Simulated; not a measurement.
## Relaxing nickel (diamond)

These are results of DFT, r2SCAN, plane waves (500 eV) with PAW, scalar-relativistic, not measurements. (PAW data from PBE, frozen cores regenerated.)

k-point mesh 11×11×11, Fermi-Dirac smearing 0.1 eV, no spin polarisation. Cell and atoms relax.

Starting structure:

```xyz
2
Lattice="0.0000 2.4535 2.4535 2.4535 0.0000 2.4535 2.4535 2.4535 0.0000" Properties=species:S:1:pos:R:3 pbc="T T T"
Ni    0.6134    0.6134    0.6134
Ni    4.2936    4.2936    4.2936
```

Task: What cell does the relaxation end in?

Result: Fd-3m with a = 5.014 Å; 15.76 Å³ per atom against 14.77 at the start (6.7 %).

Task: How much energy does the relaxation gain?

Result: 23.2 meV per atom.

Path of the relaxation (the plane waves are chosen anew near the end, which can shift the energy a little):

```
step  E − E(final) (meV/atom)  V (Å³/atom)  P (GPa)  max force (eV/Å)
   0                    23.19       14.769     7.98             0.000
   1                     5.61       15.286     3.42             0.000
   2                     1.30       15.699     0.35             0.000
   3                     1.30       15.751     0.00             0.000
   4                    -0.01       15.751     0.07             0.000
   5                     0.00       15.760     0.00             0.000
   6                     0.00       15.760     0.00             0.000
```

Spin polarisation is off here; a magnetic state may lie lower.

Run time: the r2SCAN relaxation behind this (2 atoms in its input) took 56 s of wall time on one thread of Intel Xeon Platinum 8259CL (Skylake/Cascade Lake). Launch command: `dft run input.yaml --threads 1 --pin off --max-ram 3584MiB --backend cpu --events-out ev --progress --plain --runs-dir out`. The host was shared with other jobs. The program was a development build.
